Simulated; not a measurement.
The guess for ZrGa₂SiTe₂ was made by a generator: species swapped into a database cell of LaCeSn2Ru2 (Cm, No. 8), with Zr on the La sites, Si on the Ce sites, Te on the Sn sites and Ga on the Ru sites. Its size is a rough estimate.

Space group Cm (No. 8). a = 11.599 Å, b = 4.777 Å, c = 5.031 Å, α = 90.00°, β = 102.61°, γ = 90.00°
```csv
atom,site,symmetry,x,y,z
Zr,2a,m,0.6284,0.5000,0.3196
Ga,2a,m,0.8145,0.0000,0.1582
Ga,2a,m,0.6931,0.5000,0.8515
Si,2a,m,0.8634,0.0000,0.6732
Te,2a,m,0.5870,0.0000,0.8064
Te,2a,m,0.9137,0.5000,0.1911
```

The calculation used DFT PBE, scalar-relativistic, plane waves, PAW. Cutoff 420 eV, Gaussian smearing, Γ-centred meshes. Cell and atoms relax first on a coarse mesh, the cell is then made exact in the group found at 0.06 to 0.08 Å, and last on a converged mesh; the steps can't lower the symmetry of their start. No spin polarisation.

A guess keeps its type if space group and coordination stay and the shape of the cell changes little (axis ratios within about 15 %, angles within 6°); the volume may change.

**Question.** Does it keep its structure type, or change into something else?

**Answer.** It doesn't keep its type. The symmetry stays Cm (No. 8). The volume per atom grows by 36.9 %, from 22.7 to 31.0 Å³. The shortest distance goes from 2.53 Å (Ga–Si) to 2.52 Å (Ga–Si). Counting neighbours within 15 % of an atom's shortest distance, the start has Ga 5, Si 2, Te 3, Zr 2 and the end Ga 5/6, Si 6, Te 3, Zr 9. In detail, at the end Zr has 2 Si at 2.71 Å, 4 Ga at 2.92–3.02 Å and 3 Te at 2.92–3.01 Å; around Ga on its first site lie 1 Si at 2.52 Å, 2 Te at 2.72 Å, 2 Ga at 2.80 Å and 2 Zr at 2.92 Å; around Si lie 1 Ga at 2.52 Å, 2 Zr at 2.71 Å, 2 Ga at 2.73 Å and 1 Te at 2.75 Å; Te on its first site has 1 Si at 2.75 Å, 2 Zr at 3.01 Å and 2 Ga at 3.19 Å; 2 more sites not described.

```
Zr Ga Si Te
1.0
     7.73176   -2.04120    0.00000
     7.73176    2.04120    0.00000
    -0.13176    0.00000    5.90025
Zr Ga Si Te
1 2 1 2
Direct
  0.77312 0.77312 0.42237
  0.20254 0.20254 0.11571
  0.80309 0.80309 0.92963
  0.22525 0.22525 0.69430
  0.39926 0.39926 0.60493
  0.59674 0.59674 0.23306
```

The last run used a 10×10×6 mesh (in the run's order of axes) for its 6-atom cell and Gaussian smearing of 0.02 eV. Weakly bound directions are ill-defined at this level, which has no dispersion term. Spin–orbit coupling, which can matter for Te, is left out. A structure relaxed within its symmetry needn't be a true minimum. Another cell of the same search, in P-3m1, lies 126 meV/atom lower, so this cell isn't the stable form at this level.

In counts of neighbours, a slash parts the counts of unlike sites.

Timing: 4 of the runs behind this (inputs of 6 atoms; 1 unconverged or failed) lasted 2.5 to 15 min of wall time each, on one thread of Arm Neoverse V1. Launch command: `dft run input.yaml --threads 1 --pin off --max-ram 2560MiB --backend cpu --events-out ev --progress --plain --runs-dir out`. The hosts were shared, and the program was a development build.
